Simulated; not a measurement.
A crystal relaxed with r2SCAN has space group I-4m2 (No. 119) and a = 3.901 Å, c = 17.043 Å.

```json
{"atom": "B", "site": "4e", "x": "0.5000", "y": "0.5000", "z": "0.3243"}
{"atom": "Xx", "site": "2d", "x": "0.5000", "y": "0.0000", "z": "0.2500"}
{"atom": "Xx", "site": "4f", "x": "0.0000", "y": "0.5000", "z": "0.1005"}
{"atom": "Al", "site": "2b", "x": "0.5000", "y": "0.5000", "z": "0.0000"}
```

The r2SCAN gap is direct at Γ: 0.43 eV. HSE06 gives a direct gap of 0.84 eV at Γ. Meshes: r2SCAN 10×10×10, HSE06 6×6×6.

**Question.** Which element is Xx?
A. Ta
B. Sb
C. N
D. V

**Answer.** B. Xx is Sb: AlB2Sb3, ordered on the zincblende lattice (I-4m2) with 6 atoms a cell. B is surrounded by 4 Sb at 2.33 Å; Sb is surrounded by 4 B at 2.33 Å; Sb is surrounded by 2 B at 2.33 Å and 2 Al at 2.60 Å; Al is surrounded by 4 Sb at 2.60 Å.

All values are calculated for a non-magnetic cell, which may be hypothetical.

Spin-orbit coupling is left out, which matters wherever the heavy atoms make up the band edges.

Run times: 6 timed runs behind this (inputs of 6 atoms) needed 15 s to 11 min of wall time each (median 51 s), on 4 threads of Intel Xeon Platinum 8259CL (Skylake/Cascade Lake). The hosts were shared, and the program was a development build.
